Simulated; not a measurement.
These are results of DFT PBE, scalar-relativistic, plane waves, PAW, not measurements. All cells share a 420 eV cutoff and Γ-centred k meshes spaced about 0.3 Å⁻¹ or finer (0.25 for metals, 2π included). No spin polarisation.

All energies are static (0 K, no zero-point motion).

Compare these two cells of Nb₃B₅, each relaxed at this level.

1. Space group P-62m (No. 189), hexagonal, a = 5.408 Å, c = 3.215 Å. Nb is surrounded by 10 B at 2.40–2.43 Å; B on a site of symmetry m2m has 2 B at 1.77 Å and 6 Nb at 2.40–2.42 Å; around B on a site of symmetry -6 lie 3 B at 1.77 Å and 6 Nb at 2.43 Å.

2. Space group P-6m2 (No. 187), hexagonal, a = 3.121 Å, c = 9.643 Å. Nb on a site of symmetry 3m has 9 B at 2.36–2.45 Å; Nb on a site of symmetry -6m2 is surrounded by 12 B at 2.44–2.48 Å; around B on a site of symmetry -6m2 lie 6 Nb at 2.36 Å; B on a site of symmetry 3m is surrounded by 3 B at 1.80 Å and 6 Nb at 2.44–2.45 Å; B on a second site of symmetry 3m is surrounded by 3 B at 1.80 Å and 6 Nb at 2.41–2.48 Å.

Problem. Which would you expect to be lower, and how large is the difference?

Solution. Cell 1 is lower, by 60 meV/atom. Cell 1 has space group P-62m (No. 189), 10.2 Å³/atom and no gap on its mesh; cell 2 has space group P-6m2 (No. 187), 10.2 Å³/atom and no gap. Counting B atoms around Nb (those within 1.25 times the shortest such distance or 1.15 times the sum of covalent radii; a slash parts the counts of unlike sites), cell 1 has Nb 10 and cell 2 has Nb 9/12. Cell 1 and cell 2 both hold B–B nets. Both come from trial cells of a structure search.

Trial moments fell under 0.15 μB along the way in P-62m and P-6m2; another start might hold them. With atoms moved at random, cell 1 and cell 2 came back.

Wall times, where recorded: PBE single point (2 runs, 8 atoms), 15 to 27 s each on one thread; PBE cell relaxation (2 runs, 8 atoms), 50 to 71 s each on one thread; PBE phonon run, 7.3 min on 3 threads. They ran on Intel Xeon Platinum 8175M (Skylake/Cascade Lake). Launch command of the longest: `dft run input.yaml --threads 3 --pin off --max-ram 7680MiB --backend cpu --events-out ev --progress --plain --runs-dir out`. This isn't a like-for-like benchmark. The hosts were shared, and the program was a development build.
